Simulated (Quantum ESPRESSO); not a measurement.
# Simulated XPS, UPS and emission spectra of Li2O, part 3 of 21

Wanted: projected DOS of Li2O, weighted into photoemission and X-ray emission spectra, at several levels of theory.

Quantum ESPRESSO 7.5; DFT, PBE, plane waves, ultrasoft GBRV pseudopotentials, scalar-relativistic (the session's first sound run).

So far. Step 2 (The base run: self-consistent run): At this level the gap is 5.01 eV on the k-mesh of the self-consistent run, which can miss the band edges.

## (4) Projected DOS and spectra

projwfc.x splits the states by atom and shell, which the spectra need, since each shell has its own cross section.

Contents of projwfc.in:

```
&projwfc
  prefix = 'pes'
  outdir = './tmp'
  filpdos = 'pes'
  ngauss = 0
  degauss = 0.00735
  DeltaE = 0.05
  Emin = -23.18
  Emax = 16.82
/
```

On the command line:

```
$ OMP_NUM_THREADS=1 mpirun -n 4 projwfc.x -nk 4 -in projwfc.in > projwfc.out
```

Log:

```text
[banner, memory and clock lines left out]
Program PROJWFC v.7.5 starts

          URL

     ./tmp/pes.save/

     IMPORTANT: XC functional enforced from input :
     Exchange-correlation= PBE
                           (   1   4   3   4   0   0   0)
     Any further DFT definition will be discarded
     Please, verify this is what you really want

     G-vector sticks info

     Check: negative core charge=   -0.000003

     Gaussian broadening (read from input): ngauss,degauss=   0    0.007350

     Calling projwave ....

  Problem Sizes
  natomwfc =           14
  nbnd     =           16
  nkstot   =          145
  npwx     =          725
  nkb      =           31

     Atomic states used for projection
     (read from pseudopotential files):

     state #   1: atom   1 (O  ), wfc  1 (l=0 m= 1)
     state #   2: atom   1 (O  ), wfc  2 (l=1 m= 1)
     state #   3: atom   1 (O  ), wfc  2 (l=1 m= 2)
     state #   4: atom   1 (O  ), wfc  2 (l=1 m= 3)
     state #   5: atom   2 (Li ), wfc  1 (l=0 m= 1)
     state #   6: atom   2 (Li ), wfc  2 (l=0 m= 1)
     state #   7: atom   2 (Li ), wfc  3 (l=1 m= 1)
     state #   8: atom   2 (Li ), wfc  3 (l=1 m= 2)
     state #   9: atom   2 (Li ), wfc  3 (l=1 m= 3)
     state #  10: atom   3 (Li ), wfc  1 (l=0 m= 1)
     state #  11: atom   3 (Li ), wfc  2 (l=0 m= 1)
     state #  12: atom   3 (Li ), wfc  3 (l=1 m= 1)
     state #  13: atom   3 (Li ), wfc  3 (l=1 m= 2)
     state #  14: atom   3 (Li ), wfc  3 (l=1 m= 3)

 k =   0.0000000000  0.0000000000  0.0000000000
==== e(   1) =   -40.10715 eV ====
     psi = 0.448*[#   5]+0.448*[#  10]+0.052*[#   6]+0.052*[#  11]
    |psi|^2 = 1.000
==== e(   2) =   -39.77081 eV ====
     psi = 0.453*[#   5]+0.453*[#  10]+0.047*[#   6]+0.047*[#  11]
    |psi|^2 = 1.000
==== e(   3) =   -12.58245 eV ====
     psi = 0.663*[#   1]+0.151*[#   6]+0.151*[#  11]+0.018*[#   5]+0.018*[#  10]

    |psi|^2 = 1.000
==== e(   4) =     2.82760 eV ====
     psi = 0.328*[#   2]+0.328*[#   3]+0.328*[#   4]+0.001*[#   7]+0.001*[#   8]
          +0.001*[#   9]+0.001*[#  12]+0.001*[#  13]+0.001*[#  14]
    |psi|^2 = 0.990
==== e(   5) =     2.82760 eV ====
     psi = 0.328*[#   2]+0.328*[#   3]+0.328*[#   4]+0.001*[#   7]+0.001*[#   8]
          +0.001*[#   9]+0.001*[#  12]+0.001*[#  13]+0.001*[#  14]
    |psi|^2 = 0.990
==== e(   6) =     2.82760 eV ====
     psi = 0.328*[#   2]+0.328*[#   3]+0.328*[#   4]+0.001*[#   7]+0.001*[#   8]
          +0.001*[#   9]+0.001*[#  12]+0.001*[#  13]+0.001*[#  14]
    |psi|^2 = 0.990
==== e(   7) =     8.15278 eV ====
     psi = 0.328*[#   1]+0.293*[#   6]+0.293*[#  11]+0.033*[#   5]+0.033*[#  10]

    |psi|^2 = 0.981
==== e(   8) =    14.81508 eV ====
     psi = 0.160*[#   7]+0.160*[#   8]+0.160*[#   9]+0.160*[#  12]+0.160*[#  13]
          +0.160*[#  14]
    |psi|^2 = 0.960
==== e(   9) =    14.81508 eV ====
     psi = 0.160*[#   7]+0.160*[#   8]+0.160*[#   9]+0.160*[#  12]+0.160*[#  13]
          +0.160*[#  14]
    |psi|^2 = 0.960
==== e(  10) =    14.81508 eV ====
     psi = 0.160*[#   7]+0.160*[#   8]+0.160*[#   9]+0.160*[#  12]+0.160*[#  13]
          +0.160*[#  14]
    |psi|^2 = 0.960
==== e(  11) =    21.91227 eV ====
     psi = 0.106*[#   7]+0.106*[#   8]+0.106*[#   9]+0.106*[#  12]+0.106*[#  13]
          +0.106*[#  14]
    |psi|^2 = 0.636
==== e(  12) =    21.91227 eV ====
     psi = 0.106*[#   7]+0.106*[#   8]+0.106*[#   9]+0.106*[#  12]+0.106*[#  13]
          +0.106*[#  14]
    |psi|^2 = 0.636
==== e(  13) =    21.91227 eV ====
     psi = 0.106*[#   7]+0.106*[#   8]+0.106*[#   9]+0.106*[#  12]+0.106*[#  13]
          +0.106*[#  14]
    |psi|^2 = 0.636
==== e(  14) =    24.26995 eV ====

    |psi|^2 = 0.000
==== e(  15) =    24.26995 eV ====

    |psi|^2 = 0.000
==== e(  16) =    30.68119 eV ====
     psi = 0.007*[#   1]+0.004*[#   6]+0.004*[#  11]
    |psi|^2 = 0.017

 k =   0.0441941738  0.0441941738 -0.0441941738
[...]
psi = 0.445*[#   5]+0.445*[#  10]+0.042*[#   6]+0.042*[#  11]+0.004*[#   7]
          +0.004*[#   8]+0.004*[#   9]+0.004*[#  12]+0.004*[#  13]+0.004*[#  14]

[...]
psi = 0.453*[#   5]+0.453*[#  10]+0.046*[#   6]+0.046*[#  11]
[...]
psi = 0.664*[#   1]+0.139*[#   6]+0.139*[#  11]+0.018*[#   5]+0.018*[#  10]
          +0.004*[#   7]+0.004*[#   8]+0.004*[#   9]+0.004*[#  12]+0.004*[#  13]
          +0.004*[#  14]
[...]
psi = 0.317*[#   2]+0.317*[#   3]+0.317*[#   4]+0.008*[#   6]+0.008*[#  11]
          +0.006*[#   1]+0.003*[#   7]+0.003*[#   8]+0.003*[#   9]+0.003*[#  12]
          +0.003*[#  13]+0.003*[#  14]
[...]
psi = 0.326*[#   2]+0.326*[#   3]+0.326*[#   4]+0.002*[#   7]+0.002*[#   8]
          +0.002*[#   9]+0.002*[#  12]+0.002*[#  13]+0.002*[#  14]
[...]
psi = 0.326*[#   2]+0.326*[#   3]+0.326*[#   4]+0.002*[#   7]+0.002*[#   8]
          +0.002*[#   9]+0.002*[#  12]+0.002*[#  13]+0.002*[#  14]
[...]
+0.009*[#   7]+0.009*[#   8]+0.009*[#   9]+0.009*[#  12]+0.009*[#  13]
          +0.009*[#  14]+0.006*[#   2]+0.006*[#   3]+0.006*[#   4]
[...]
+0.159*[#  14]+0.004*[#   2]+0.004*[#   3]+0.004*[#   4]+0.001*[#   5]
          +0.001*[#  10]
[...]
+0.160*[#  14]
[...]
+0.160*[#  14]
[...]
+0.103*[#  14]
[...]
+0.103*[#  14]
[...]
+0.088*[#  14]+0.032*[#   6]+0.032*[#  11]
[...]
+0.005*[#  14]
[...]
+0.005*[#  14]
[...]
+0.040*[#  14]+0.004*[#   1]+0.004*[#   6]+0.004*[#  11]+0.003*[#   2]
          +0.003*[#   3]+0.003*[#   4]+0.002*[#   5]+0.002*[#  10]
[...]
k =   0.0883883476  0.0883883476 -0.0883883476
[...]
+0.012*[#   8]+0.012*[#   9]+0.012*[#  12]+0.012*[#  13]+0.012*[#  14]

[...]
+0.001*[#   8]+0.001*[#   9]+0.001*[#  12]+0.001*[#  13]+0.001*[#  14]

[...]
+0.012*[#   7]+0.012*[#   8]+0.012*[#   9]+0.012*[#  12]+0.012*[#  13]
          +0.012*[#  14]
[...]
+0.017*[#   1]+0.008*[#   7]+0.008*[#   8]+0.008*[#   9]+0.008*[#  12]
          +0.008*[#  13]+0.008*[#  14]+0.003*[#   5]+0.003*[#  10]
[...]
+0.004*[#   9]+0.004*[#  12]+0.004*[#  13]+0.004*[#  14]
[...]
+0.004*[#   9]+0.004*[#  12]+0.004*[#  13]+0.004*[#  14]
[...]
+0.027*[#   7]+0.027*[#   8]+0.027*[#   9]+0.027*[#  12]+0.027*[#  13]
[...]
+0.019*[#  12]+0.019*[#  13]+0.019*[#  14]+0.009*[#   6]+0.009*[#  11]

[...]
+0.002*[#   8]+0.002*[#   9]+0.002*[#  12]+0.002*[#  13]+0.002*[#  14]

[...]
k =   0.1767766953  0.1767766953 -0.1767766953
[...]
k =   0.2209708691  0.2209708691 -0.2209708691
[...]
+0.021*[#  12]+0.021*[#  13]+0.021*[#  14]
[...]
+0.002*[#  13]+0.002*[#  14]
[...]
k =   0.2651650429  0.2651650429 -0.2651650429
[...]
k =   0.3093592168  0.3093592168 -0.3093592168
[...]
+0.002*[#   5]+0.002*[#  10]+0.001*[#   1]
[...]
k =  -0.3535533906 -0.3535533906  0.3535533906
[...]
+0.002*[#   2]+0.002*[#   3]+0.002*[#   4]
[...]
+0.025*[#  11]+0.014*[#   5]+0.014*[#  10]
[...]
+0.019*[#  11]+0.007*[#   5]+0.007*[#  10]
[...]
+0.002*[#   5]+0.002*[#  10]
[...]
k =   0.0883883476  0.0000000000  0.0000000000
[...]
psi = 0.453*[#   5]+0.453*[#  10]+0.045*[#   6]+0.045*[#  11]
[...]
+0.007*[#   1]+0.001*[#   5]+0.001*[#  10]
[...]
+0.161*[#  14]+0.001*[#   5]+0.001*[#  10]
[...]
+0.002*[#  12]+0.002*[#  13]+0.002*[#  14]
[...]
k =   0.1325825215  0.0441941738 -0.0441941738
[...]
+0.002*[#  11]+0.001*[#   1]
[...]
+0.002*[#  11]+0.001*[#   5]+0.001*[#  10]
[...]
k =   0.1767766953  0.0883883476 -0.0883883476
[...]
+0.002*[#  11]+0.001*[#   1]
[...]
k =   0.2209708691  0.1325825215 -0.1325825215
[...]
+0.005*[#   4]+0.004*[#   5]+0.004*[#  10]
[...]
k =   0.2651650429  0.1767766953 -0.1767766953
[...]
+0.021*[#  12]+0.021*[#  13]+0.021*[#  14]
[...]
+0.002*[#   3]+0.002*[#   4]
[...]
+0.005*[#   4]+0.002*[#   5]+0.002*[#  10]
[...]
k =   0.3093592168  0.2209708691 -0.2209708691
[...]
+0.020*[#  12]+0.020*[#  13]+0.020*[#  14]
[...]
+0.003*[#  13]+0.003*[#  14]
[...]
+0.005*[#   4]+0.002*[#   5]+0.002*[#  10]
[...]
k =   0.3535533906  0.2651650429 -0.2651650429
[...]
+0.002*[#   1]+0.001*[#   5]+0.001*[#  10]
[...]
+0.002*[#   5]+0.002*[#  10]
[...]
+0.018*[#  11]+0.001*[#   1]
[...]
+0.002*[#   5]+0.002*[#  10]
[...]
+0.003*[#   3]+0.003*[#   4]
[...]
+0.025*[#   3]+0.025*[#   4]
[...]
+0.021*[#   4]+0.013*[#   1]
[...]
+0.009*[#  11]+0.004*[#   1]
[...]
+0.005*[#  14]+0.002*[#   1]
[...]
psi = 0.001*[#   2]+0.001*[#   3]+0.001*[#   4]
[...]
psi = 0.454*[#   5]+0.454*[#  10]+0.043*[#   6]+0.043*[#  11]
[...]
k =   0.1767766953  0.0000000000  0.0000000000
[...]
k =   0.2209708691  0.0441941738 -0.0441941738
[...]
+0.005*[#  11]+0.003*[#   1]
[...]
k =   0.2651650429  0.0883883476 -0.0883883476
[...]
+0.088*[#  14]+0.003*[#   2
[... cut ...]
   5]+0.002*[#  10]
[...]
k =   0.4419417382  0.1767766953 -0.0000000000
[...]
k =  -0.2209708691 -0.4861359121  0.6629126074
[...]
+0.037*[#   4]+0.003*[#   1]
[...]
+0.004*[#   6]+0.004*[#  11]
[...]
+0.001*[#   4]
[...]
k =  -0.1767766953 -0.4419417382  0.6187184335
[...]
+0.002*[#   2]+0.002*[#   3]+0.002*[#   4]
[...]
+0.001*[#   2]+0.001*[#   3]+0.001*[#   4]
[...]
+0.003*[#  10]
[...]
+0.010*[#  11]
[...]
+0.007*[#   5]+0.007*[#  10]
[...]
+0.045*[#   4]+0.002*[#   1]
[...]
+0.042*[#   4]+0.002*[#   1]
[...]
+0.003*[#   2]+0.003*[#   3]+0.003*[#   4]+0.001*[#   1]
[...]
+0.005*[#   2]+0.005*[#   3]+0.005*[#   4]+0.002*[#   1]
[...]
+0.006*[#   4]+0.003*[#   1]
[...]
+0.001*[#   2]+0.001*[#   3]+0.001*[#   4]
[...]
+0.001*[#  10]+0.001*[#   2]+0.001*[#   3]+0.001*[#   4]
[...]
+0.001*[#   2]+0.001*[#   3]+0.001*[#   4]
[...]
k =  -0.1325825215 -0.3977475644  0.5745242597
[...]
+0.002*[#   2]+0.002*[#   3]+0.002*[#   4]
[...]
+0.001*[#   2]+0.001*[#   3]+0.001*[#   4]
[...]
+0.002*[#  10]
[...]
+0.017*[#  11]+0.007*[#   5]+0.007*[#  10]
[...]
+0.017*[#  14]+0.003*[#   5]+0.003*[#  10]+0.002*[#   1]
[...]
+0.005*[#  11]
[...]
+0.004*[#   5]+0.004*[#  10]+0.002*[#   6]+0.002*[#  11]
[...]
+0.007*[#   3]+0.007*[#   4]+0.002*[#   5]+0.002*[#  10]
[...]
+0.043*[#   4]+0.004*[#   1]
[...]
psi = 0.166*[#   6]+0.166*[#  11]+0.084*[#   7]+0.084*[#   8]+0.084*[#   9]
          +0.084*[#  12]+0.084*[#  13]+0.084*[#  14]+0.045*[#   2]+0.045*[#   3]
          +0.045*[#   4]
    |psi|^2 = 0.971
==== e(  11) =    20.19319 eV ====
     psi = 0.201*[#   6]+0.201*[#  11]+0.081*[#   7]+0.081*[#   8]+0.081*[#   9]
          +0.081*[#  12]+0.081*[#  13]+0.081*[#  14]+0.008*[#   5]+0.008*[#  10]
          +0.004*[#   1]+0.003*[#   2]+0.003*[#   3]+0.003*[#   4]
    |psi|^2 = 0.915
==== e(  12) =    21.27870 eV ====
     psi = 0.107*[#   7]+0.107*[#   8]+0.107*[#   9]+0.107*[#  12]+0.107*[#  13]
          +0.107*[#  14]+0.103*[#   6]+0.103*[#  11]+0.006*[#   5]+0.006*[#  10]
          +0.005*[#   2]+0.005*[#   3]+0.005*[#   4]+0.001*[#   1]
    |psi|^2 = 0.876
==== e(  13) =    25.87574 eV ====
     psi = 0.022*[#   6]+0.022*[#  11]+0.007*[#   2]+0.007*[#   3]+0.007*[#   4]
          +0.005*[#   7]+0.005*[#   8]+0.005*[#   9]+0.005*[#  12]+0.005*[#  13]
          +0.005*[#  14]
    |psi|^2 = 0.098
==== e(  14) =    27.53764 eV ====
     psi = 0.122*[#   6]+0.122*[#  11]+0.081*[#   7]+0.081*[#   8]+0.081*[#   9]
          +0.081*[#  12]+0.081*[#  13]+0.081*[#  14]+0.009*[#   5]+0.009*[#  10]
          +0.001*[#   1]
    |psi|^2 = 0.749
==== e(  15) =    28.70883 eV ====
     psi = 0.116*[#   6]+0.116*[#  11]+0.060*[#   7]+0.060*[#   8]+0.060*[#   9]
          +0.060*[#  12]+0.060*[#  13]+0.060*[#  14]+0.006*[#   5]+0.006*[#  10]

    |psi|^2 = 0.608
==== e(  16) =    28.80132 eV ====
     psi = 0.015*[#   7]+0.015*[#   8]+0.015*[#   9]+0.015*[#  12]+0.015*[#  13]
          +0.015*[#  14]+0.005*[#   6]+0.005*[#  11]+0.003*[#   1]+0.002*[#   2]
          +0.002*[#   3]+0.002*[#   4]
    |psi|^2 = 0.114

 k =  -0.0883883476 -0.3535533906  0.5303300859
==== e(   1) =   -39.93442 eV ====
     psi = 0.467*[#   5]+0.467*[#  10]+0.008*[#   7]+0.008*[#   8]+0.008*[#   9]
          +0.008*[#  12]+0.008*[#  13]+0.008*[#  14]+0.008*[#   6]+0.008*[#  11]
          +0.001*[#   2]+0.001*[#   3]+0.001*[#   4]
    |psi|^2 = 1.000
==== e(   2) =   -39.91020 eV ====
     psi = 0.473*[#   5]+0.473*[#  10]+0.011*[#   6]+0.01
```

Wall time 1.2 s (4 MPI ranks of Arm Neoverse V1, shared host); 4.6 s of CPU time.

This step gave:

- zero of energy: valence-band maximum
- gap from the DOS mesh: 5.013 eV
- share of occupied states in no projected shell: 0.0021 of the occupied states in the window

The DOS has structure finer than the step of the table below, so its rows give means over 2 eV, whole bins alone (the curve runs from -17.1 to 14.0 eV). Peaks (eV: height): total -15.2: 7.42, -1.0: 3.48, 7.4: 1.03, 13.5: 2.44; O 2p -2.2: 1.44, -0.6: 3.00; Li 2p -15.2: 1.50, 12.4: 1.73, 12.7: 1.77, 13.5: 1.80; Li 2s -15.2: 0.360, -1.4: 0.150, 6.3: 0.0808, 10.4: 0.142; O 2s -15.2: 5.54.

DOS against E, zero at the valence-band maximum; means over each step; values in states/eV/cell:

```
E (eV)   total    O 2p    Li 2p   Li 2s     O 2s
   -16   0.968  2.7e-4    0.192  0.0498    0.726
   -14  0.0319  4.8e-6  0.00648  4.9e-4   0.0248
   -12       0       0        0       0        0
   -10       0       0        0       0        0
    -8       0       0        0       0        0
    -6       0       0        0       0        0
    -4  5.1e-5  3.1e-5   1.6e-5  3.9e-6        0
    -2    1.73    1.33    0.305  0.0872  0.00980
     0    1.27    1.14    0.108  0.0148  0.00209
     2       0       0        0       0        0
     4  7.1e-4  7.3e-6   5.3e-4  3.1e-6   1.1e-4
     6   0.453  0.0587    0.252  0.0436   0.0776
     8   0.541   0.132    0.327  0.0241   0.0407
    10   0.441  0.0160    0.293  0.0437   0.0719
    12    1.21  0.0835     1.00  0.0550   0.0296
```

Sums over each group's atoms; a table of it gives point samples, which can step over narrow peaks. DOS of the group against E, zero at the valence-band maximum; values in states/eV:

```
E (eV)  O1: O 2p  Li2: Li 2p  Li2: Li 2s  O1: O 2s
   -16         0           0           0         0
   -15    5.5e-4       0.540      0.0618      2.03
   -14         0           0           0         0
   -13         0           0           0         0
   -12         0           0           0         0
   -11         0           0           0         0
   -10         0           0           0         0
    -9         0           0           0         0
    -8         0           0           0         0
    -7         0           0           0         0
    -6         0           0           0         0
    -5         0           0           0         0
    -4         0           0           0         0
    -3    0.0120     0.00595     0.00148    1.6e-5
    -2      1.25       0.405      0.0981    0.0159
    -1      2.90       0.393      0.0783   0.00877
     0     0.476      0.0151     0.00134    3.3e-4
     1         0           0           0         0
     2         0           0           0         0
     3         0           0           0         0
     4         0           0           0         0
     5    5.6e-4      0.0231      2.2e-4   0.00494
     6    0.0495       0.256      0.0569    0.0897
     7     0.148       0.450      0.0466    0.0979
     8     0.172       0.400      0.0259    0.0406
     9    0.0231      0.0422     0.00390   0.00270
    10   0.00281       0.102      0.0245    0.0376
    11    0.0482       0.560      0.0689    0.0924
    12    0.0667       0.841      0.0454    0.0245
    13     0.168        1.56       0.102   0.00411
```

Simulated valence spectra by photon energy, shown to 13 eV, since a deeper line would dwarf them at some energies; the 100 % can be that line's tail at the edge; this run's widths, added to any smearing of the DOS itself: Gaussian 0.35 eV, Lorentzian 0.05 eV plus 0.08 an eV of depth. Table of intensity by binding energy, zero at the valence-band maximum; values in % of the maximum within 13 eV:

```
binding energy (eV)  21.2 eV  60 eV  400 eV  1486.7 eV  9251.7 eV
               -1.0    0.945  0.963    1.12       1.55       2.74
               -0.5     2.01   2.03    2.20       2.65       3.59
                0.0     23.5   23.6    23.6       23.6       16.7
                0.5     89.7   89.8    89.6       88.9       59.5
                1.0     98.2   98.1    98.4       99.0       71.8
                1.5     64.5   64.3    65.5       68.9       60.8
                2.0     42.2   42.0    43.6       47.9       50.0
                2.5     25.4   25.1    25.9       27.8       26.8
                3.0     4.96   4.93    5.27       6.19       7.83
                3.5     1.45   1.47    1.80       2.67       5.19
                4.0    0.780  0.815    1.15       2.07       4.95
                4.5    0.503  0.544   0.907       1.89       5.10
                5.0    0.356  0.402   0.798       1.88       5.43
                5.5    0.266  0.318   0.754       1.94       5.89
                6.0    0.207  0.266   0.748       2.06       6.46
                6.5    0.166  0.232   0.770       2.24       7.17
                7.0    0.137  0.211   0.816       2.46       8.02
                7.5    0.114  0.199   0.883       2.75       9.06
                8.0   0.0970  0.194   0.976       3.11       10.3
                8.5   0.0834  0.195    1.10       3.56       11.9
                9.0   0.0726  0.203    1.25       4.12       13.8
                9.5   0.0637  0.218    1.46       4.85       16.3
               10.0   0.0564  0.242    1.73       5.79       19.6
               10.5   0.0502  0.276    2.10       7.06       23.9
               11.0   0.0451  0.327    2.60       8.79       29.8
               11.5        -  0.403    3.31       11.3       38.2
               12.0        -  0.518    4.38       14.9       50.7
               12.5        -  0.701    6.07       20.7       70.4
```

Maxima picked by a test of local sharpness, so broad peaks and shoulders can be missing; peaks within 0.45 eV of a curve's cut are left out. Valence peaks, by row:

```
photon energy (eV)  binding energy (eV)  height (% of the maximum within 13 eV)  main shell  its share (%)
              21.2               0.8076                                     100        O 2p          99.31
                60                15.21                                   11.86        O 2s          98.55
                60               0.7576                                     100        O 2p          99.69
               400                15.21                                   106.9        O 2s          99.81
               400               0.8076                                     100        O 2p          98.49
              1487                15.21                                   366.2        O 2s          99.91
              1487               0.8076                                     100        O 2p          95.23
              9252                15.21                                    1247        O 2s          99.96
              9252                1.058                                   72.15        O 2p          72.99
```

(Part 3 of 21 ends here.)

[Logs are printed without paths, hosts, clocks, repeated set-up lines and the standing remarks that a program may print on its own settings, such as how far it seeks lower states.]

[Hosts, paths, dates, database ids (printed as entryN), source tags and the programs' standing remarks are cut or masked in the printed files.]

[Maps of the electrostatic potential energy from the unnamed code leave out the sawtooth potential of an applied field or a dipole correction, so their vacuum need not be flat; work functions include it.]

[Peak lists hold at most the 14 tallest peaks of each spectrum; further lines can be left out.]
